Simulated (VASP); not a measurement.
# Settings for SnS: harmonic vibrations of a molecule

SnS, molecule in box, 2 atoms in the cell. PBE, harmonic vibrations; PAW potentials S, Sn_d (PBE set). VASP 6.6.1.

Wanted: frequencies followed through the series within 10 cm⁻¹; zero-point energy within 0.003 eV.

Frequencies followed through the series: the series on displacements ran at EDIFF 0.0001, whose force noise it holds too.

The series start from Force threshold of the relaxation (eV/Å): -0.005; Electronic threshold EDIFF (eV): 1e-7; Cutoff ENCUT (eV): 300; Displacements per direction (NFREE): 2; Displacement POTIM (Å): 0.015; Method: IBRION 5; Precision mode and projectors: Accurate. Each series keeps the choices made before it, and each single choice may use up half of a tolerance. Times cover all steps of a run.

## Force threshold of the relaxation (eV/Å)

| Force threshold of the relaxation (eV/Å) | Frequencies followed through the series, largest deviation (cm⁻¹) | Zero-point energy (eV) | Time (s) |
|---|---|---|---|
| -0.05 | 0 | 0.0290 | 72 |
| -0.02 | 0 | 0.0290 | 70 |
| -0.01 | 0 | 0.0290 | 65 |
| -0.005 | 0 | 0.0290 | 64 |
| -0.002 (reference) | 0 | 0.0290 | 65 |

Chosen: -0.05, the loosest value from which every tighter one stays within half of the tolerance.

The chosen run and the next tighter one took the same steps, so the threshold itself isn't tested here.

## Electronic threshold EDIFF (eV)

| Electronic threshold EDIFF (eV) | Frequencies followed through the series, largest deviation (cm⁻¹) | Zero-point energy (eV) | Time (s) |
|---|---|---|---|
| 0.0001 | 2 | 0.0289 | 36 |
| 1e-5 | 1 | 0.0289 | 41 |
| 1e-6 | 0 | 0.0290 | 60 |
| 1e-7 | 0 | 0.0290 | 72 |
| 1e-8 (reference) | 0 | 0.0290 | 78 |

Chosen: 0.0001.

## Cutoff ENCUT (eV)

| Cutoff ENCUT (eV) | Frequencies followed through the series, largest deviation (cm⁻¹) | Zero-point energy (eV) | Time (s) |
|---|---|---|---|
| 250 | 1 | 0.0288 | 27 |
| 300 | 0 | 0.0289 | 36 |
| 350 | 0 | 0.0289 | 42 |
| 400 (reference) | 0 | 0.0289 | 44 |

Chosen: 250.

## Displacements per direction (NFREE)

| Displacements per direction (NFREE) | Frequencies followed through the series, largest deviation (cm⁻¹) | Zero-point energy (eV) | Time (s) |
|---|---|---|---|
| 1 | 1 | 0.0291 | 20 |
| 2 | 4 | 0.0288 | 27 |
| 4 (reference) | 0 | 0.0290 | 35 |

Chosen: 1.

## Displacement POTIM (Å)

| Displacement POTIM (Å) | Frequencies followed through the series, largest deviation (cm⁻¹) | Zero-point energy (eV) | Time (s) |
|---|---|---|---|
| 0.015 | 0 | 0.0291 | 20 |
| 0.005 | 4 | 0.0294 | 20 |
| 0.03 | 5 | 0.0294 | 21 |
| 0.06 | 16 | 0.0301 | 21 |

Chosen: 0.015; no other choice that stays within half of the tolerance saves 30 % of the time.

## Method

| Method | Frequencies followed through the series, largest deviation (cm⁻¹) | Zero-point energy (eV) | Time (s) |
|---|---|---|---|
| IBRION 5 | 0 | 0.0291 | 20 |
| IBRION 6 | 3 | 0.0290 | 19 |
| IBRION 7 (perturbation theory) | 2 | 0.0290 | 39 |
| IBRION 8 (perturbation theory, symmetry) | 2 | 0.0290 | 31 |

Chosen: IBRION 5.

## Precision mode and projectors

| Precision mode and projectors | Frequencies followed through the series, largest deviation (cm⁻¹) | Zero-point energy (eV) | Time (s) |
|---|---|---|---|
| Accurate | 0 | 0.0291 | 20 |
| Normal | 4 | 0.0289 | 12 |
| Normal, LREAL Auto | 3 | 0.0289 | 12 |

Chosen: Normal, the fastest of those that stay within half of the tolerance.

## All choices together

| Input | Frequencies followed through the series, largest deviation (cm⁻¹) | Zero-point energy (eV) | Time (s) |
|---|---|---|---|
| EDIFF, PREC and one displacement a direction left to chance (naive) | 4 | 0.0293 | 26 |
| chosen settings | 1 | 0.0289 | 12 |
| reference settings throughout | 0 | 0.0290 | 165 |

The tolerance is met.

Values of the reference run: Frequencies followed through the series: 467.4 cm⁻¹.

## The input

INCAR.step1:
```
SYSTEM = SnS
  ALGO = Normal
  EDIFF = 1E-8
  EDIFFG = -0.05
  ENCUT = 250
  IBRION = 2
  ISIF = 2
  ISMEAR = 0
  ISYM = 0
  LASPH = .TRUE.
  LCHARG = .FALSE.
  LREAL = .FALSE.
  LWAVE = .FALSE.
  NELM = 100
  NSW = 60
  POTIM = 0.5
  PREC = Normal
  SIGMA = 0.01
```

INCAR.step2, as INCAR.step1 but for:
```
- EDIFF = 1E-8
- EDIFFG = -0.05
- IBRION = 2
- ISIF = 2
- NSW = 60
- POTIM = 0.5
+ EDIFF = 1E-4
+ IBRION = 5
+ NFREE = 1
+ NSW = 1
+ POTIM = 0.015
```

KPOINTS:
```
k-points
0
Gamma
  1 1 1
```

POSCAR.step1:
```
SnS
1.0
    9.0000000000      0.0000000000      0.0000000000
    0.0000000000      9.0000000000      0.0000000000
    0.0000000000      0.0000000000     12.0000000000
S Sn
1 1
Direct
    0.5014444400      0.5023333300      0.4107905800
    0.5014444400      0.5023333300      0.5948760800
```

Commands (each step's output is kept before the next begins):
```
cat potpaw_PBE.64/S/POTCAR potpaw_PBE.64/Sn_d/POTCAR > POTCAR
cp INCAR.step1 INCAR
cp POSCAR.step1 POSCAR
mpirun -np 4 vasp_gam > vasp.out
cp CONTCAR POSCAR
cp INCAR.step2 INCAR
mpirun -np 4 vasp_gam > vasp.out
```

The naive input happens to agree within the tolerance here, in 26 s.

The chosen input took VASP 6.6.1 12 s on 4 cores (Intel Xeon 6975P-C (Granite Rapids)), a shared host.

## An input that fails: atoms not relaxed before the vibrations

It runs to its end, but against the unchanged starting input it is off by 20 cm⁻¹ in the frequencies followed through the series, 0.0012 eV in the zero-point energy.

Changes against the starting input:
```
(step 1)
- NSW = 60
- EDIFFG = -0.005
+ NSW = 1
+ EDIFFG = -0.5
```
